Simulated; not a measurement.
## ¹⁷O quadrupole couplings of several crystals

Method: Kohn–Sham DFT, r2SCAN, plane waves and PAW, scalar-relativistic, 500 eV cutoff. Q(¹⁷O) = -25.58 mb, I = 5/2. The cells come from the COD, with the atoms relaxed (PBE, cell held). Calculated pressures reach 3 GPa in size and forces 0.3 eV/Å in them. Spin–orbit coupling is left out, which moves gradients at and beside heavy atoms (Ba, Pb) by some per cent and at some sites by far more.

Question: Rank the structures by their largest ¹⁷O |C_Q|, smallest first.
A.
ZrO2
Space group Fm-3m (No. 225); a = 5.0900 Å.

| site | Wyckoff | site symmetry | x | y | z |
| --- | --- | --- | --- | --- | --- |
| Zr | 4a | m-3m | 0.0000 | 0.0000 | 0.0000 |
| O | 8c | -43m | 0.2500 | 0.2500 | 0.2500 |
B.
Nb2O5
```cif
data_Nb2O5
_symmetry_space_group_name_H-M 'C2/c'
_symmetry_Int_Tables_number 15
_cell_length_a 12.7300
_cell_length_b 4.8800
_cell_length_c 5.5600
_cell_angle_alpha 90.000
_cell_angle_beta 105.050
_cell_angle_gamma 90.000
loop_
_atom_site_label
_atom_site_type_symbol
_atom_site_symmetry_multiplicity
_atom_site_Wyckoff_symbol
_atom_site_fract_x
_atom_site_fract_y
_atom_site_fract_z
Nb Nb 8 f 0.6396 0.2586 0.2479
O5 O 8 f 0.3922 0.9437 0.0334
O9 O 8 f 0.7943 0.0723 0.3718
O13 O 4 e 0.5000 0.4029 0.2500
```
C.
BaPbO3
Space group Imma (No. 74); a = 6.0070, b = 8.4760, c = 6.0630 Å.

| site | Wyckoff | site symmetry | x | y | z |
| --- | --- | --- | --- | --- | --- |
| Ba | 4e | mm2 | 0.5000 | 0.7500 | 0.4938 |
| Pb | 4b | 2/m.. | 0.0000 | 0.0000 | 0.5000 |
| O5 | 8g | .2. | 0.2500 | 0.9574 | 0.2500 |
| O9 | 4e | mm2 | 0.0000 | 0.2500 | 0.4253 |
D.
Si2N2O
```cif
data_Si2N2O
_symmetry_space_group_name_H-M 'Cmc2_1'
_symmetry_Int_Tables_number 36
_cell_length_a 8.8690
_cell_length_b 5.4930
_cell_length_c 4.8490
_cell_angle_alpha 90.000
_cell_angle_beta 90.000
_cell_angle_gamma 90.000
loop_
_atom_site_label
_atom_site_type_symbol
_atom_site_symmetry_multiplicity
_atom_site_Wyckoff_symbol
_atom_site_fract_x
_atom_site_fract_y
_atom_site_fract_z
Si Si 8 b 0.1757 0.8472 0.7238
N N 8 b 0.2141 0.8746 0.3766
O O 4 a 0.5000 0.2755 0.7833
```

Answer: A (0 MHz), B (2.17 MHz), D (5.40 MHz), C (7.72 MHz).

In BaPbO3 (Imma) small gradients can still move by 0.1 × 10²¹ V/m² or more with the k-mesh.

Cost: 4 timed runs behind this (inputs of 3 to 14 atoms) needed 4.2 to 16 s of wall time each, on 1 to 4 threads of Intel Xeon 6975P-C (Granite Rapids) or Intel Xeon Platinum 8488C (Sapphire Rapids). Launch command of the longest: `dft run input.yaml --threads 4 --pin off --max-ram 8192MiB --backend cpu --events-out ev --progress --plain --runs-dir out`. The hosts were shared, so the times are rough. The program was a development build.
